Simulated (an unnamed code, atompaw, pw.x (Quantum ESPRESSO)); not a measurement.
# pw.x on diamond Sn: one setting changed

Potential: PAW, atompaw 4.2.0.5, PBE; core [Kr] 4d10, reference 5s2 5p2; waves: 5s (bound): rc 2.20 bohr; 5s channel at -0.2 Ry: rc 2.20 bohr; 5p (bound): rc 2.20 bohr; 5p channel at 1.4 Ry: rc 2.10 bohr; local part: ultrasoft scheme with l = 2 at 0 Ry, radius 2.00 bohr; core correction: smooth core density matched at 1.55 bohr; augmentation: gaussian compensation charge, radius 1.85 bohr; PAW radius 2.20 bohr; waves and projectors: custom polynom vanderbiltortho.

The reference run (k-mesh 8³, cutoffs 40/400 Ry, Fermi–Dirac 0.01 Ry, mixing_beta 0.4, conv_thr 1e-9, no spin) gives -0.29 GPa at 36.775 Å³/atom, where all-electron LAPW gives 0.16 GPa. This run, with its own iteration cap, changes tot_charge to 3, a wrong or extreme entry chosen on purpose.

```
&control
  calculation='scf', prefix='x', pseudo_dir='./', outdir='./tmp', tstress=.true., disk_io='none'
/
&system
  ibrav=0, nat=2, ntyp=1, ecutwfc=40, ecutrho=400, nbnd=11,
  occupations='smearing', smearing='fd', degauss=0.01, tot_charge=3
/
&electrons
  conv_thr=1e-09, mixing_beta=0.4, electron_maxstep=70
/
ATOMIC_SPECIES
Sn 1.0 Sn.UPF
CELL_PARAMETERS angstrom
  0.00000000 3.32545361 3.32545361
  3.32545361 0.00000000 3.32545361
  3.32545361 3.32545361 0.00000000
ATOMIC_POSITIONS crystal
Sn 0.0000 0.0000 0.0000
Sn 0.2500 0.2500 0.2500
K_POINTS automatic
8 8 8 0 0 0
```

```bash
pw.x < Sn.scf.in > Sn.scf.out
```

Task: How does the run end?

Result: It converges in 12 iterations; the free energy moves by -3.45 eV/atom and the pressure by -43.97 GPa. The cell is charged against a uniform background, so energy and pressure depend on the zero of the potential and are not those of the crystal.

```
Message from routine setup:
     using ibrav=0 with symmetry is DISCOURAGED, use correct ibrav instead
     lattice parameter (alat)  =       8.8872  a.u.
     unit-cell volume          =     496.3400 (a.u.)^3
     number of electrons       =         5.00
     number of Kohn-Sham states=           11
     kinetic-energy cutoff     =      40.0000  Ry
     charge density cutoff     =     400.0000  Ry
     scf convergence threshold =      1.0E-09
     Exchange-correlation= SLA PW PBX PBC
     number of k points=    29  Fermi-Dirac smearing, width (Ry)=  0.0100
     negative rho (up, down):  4.275E-02 0.000E+00
     iteration #  1     ecut=    40.00 Ry     beta= 0.40
     c_bands:  1 eigenvalues not converged
     negative rho (up, down):  5.662E-02 0.000E+00
     total energy              =    -668.29103891 Ry
     estimated scf accuracy    <       0.04394751 Ry
     iteration #  2     ecut=    40.00 Ry     beta= 0.40
     negative rho (up, down):  7.652E-02 0.000E+00
     total energy              =    -668.28754631 Ry
     estimated scf accuracy    <       0.01505456 Ry
     iteration #  3     ecut=    40.00 Ry     beta= 0.40
     negative rho (up, down):  7.572E-02 0.000E+00
     total energy              =    -668.28824346 Ry
     estimated scf accuracy    <       0.00001711 Ry
     [... 6 iterations left out ...]
     iteration # 10     ecut=    40.00 Ry     beta= 0.40
     negative rho (up, down):  7.480E-02 0.000E+00
     total energy              =    -668.28866991 Ry
     estimated scf accuracy    <       0.00000002 Ry
     iteration # 11     ecut=    40.00 Ry     beta= 0.40
     negative rho (up, down):  7.479E-02 0.000E+00
     total energy              =    -668.28866991 Ry
     estimated scf accuracy    <          4.2E-09 Ry
     iteration # 12     ecut=    40.00 Ry     beta= 0.40
     negative rho (up, down):  7.480E-02 0.000E+00
     the Fermi energy is     1.6840 ev
!    total energy              =    -668.28866991 Ry
     estimated scf accuracy    <          3.7E-10 Ry
     smearing contrib. (-TS)   =      -0.00921301 Ry
     The total energy is F=E-TS. E is the sum of the following terms:
     one-electron contribution =       2.30927894 Ry
     hartree contribution      =       0.62801461 Ry
     xc contribution           =     -32.72423333 Ry
     ewald contribution        =     -13.71516117 Ry
     one-center paw contrib.   =    -624.77735595 Ry
     convergence has been achieved in  12 iterations
     negative rho (up, down):  7.480E-02 0.000E+00
          total   stress  (Ry/bohr**3)                   (kbar)     P=     -442.65
     Message from routine punch:
     Nothing written, as per user request (disk_io='none')
```

The run took about 11 s on one core of a shared host (Intel(R) Xeon(R) 6975P-C, 192 threads, 378 GiB, load 24).

The version of Quantum ESPRESSO was 7.5.
